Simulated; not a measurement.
MgSe (zincblende) (r2SCAN geometry), in the program:

```
CELL_PARAMETERS angstrom
0.00000 2.97354 2.97354
2.97354 0.00000 2.97354
2.97354 2.97354 0.00000
ATOMIC_POSITIONS crystal
Mg 0.00000 0.00000 0.00000
Se 0.25000 0.25000 0.25000
```

G0W0@PBE with 197 empty bands, a screening cutoff of 140 eV and a 4×4×4 mesh (PAW, contour deformation) gives 4.086 eV over the mesh points, from a PBE gap of 2.641 eV; it sums over 210 bands with 181 plane waves in the screening and a wave cutoff of 420 eV. G0W0 values are finite-basis, finite-mesh values. No spin polarisation and no zero-point or thermal motion; the cell was built from a prototype and may be hypothetical.

**Question.** Estimate the gap with mesh 6×6×6, empty bands 85, screening cutoff 80 eV.

**Answer.** 3.998 eV (-0.088 eV), from a Kohn-Sham gap of 2.646 eV.

**Question.** Estimate the gap with starting point HSE06.

**Answer.** 4.605 eV (+0.519 eV), from a Kohn-Sham gap of 3.628 eV.

**Question.** Estimate the gap with starting point LDA.

**Answer.** 3.927 eV (-0.159 eV), from a Kohn-Sham gap of 2.370 eV.

**Question.** Another run gave a Kohn-Sham gap of 2.633 eV and a G0W0 gap of 4.059 eV, summing over 210 bands with 181 plane waves in the screening and a wave cutoff of 1170 eV. What was changed?

**Answer.** Potentials of the kind norm-conserving. The wave cutoff gives it away.

The runs are scalar-relativistic, without spin-orbit coupling.

Cost: 5 timed runs behind this (inputs of 2 atoms) took 28 to 68 s of wall time each (median 40 s), on 2 threads of Arm Neoverse V1. Launch command: `dft run input.yaml --threads 2 --pin off --max-ram 3686MiB --backend cpu --events-out ev --progress --plain --runs-dir out`. The hosts were shared, so the times are rough. The program was a development build.
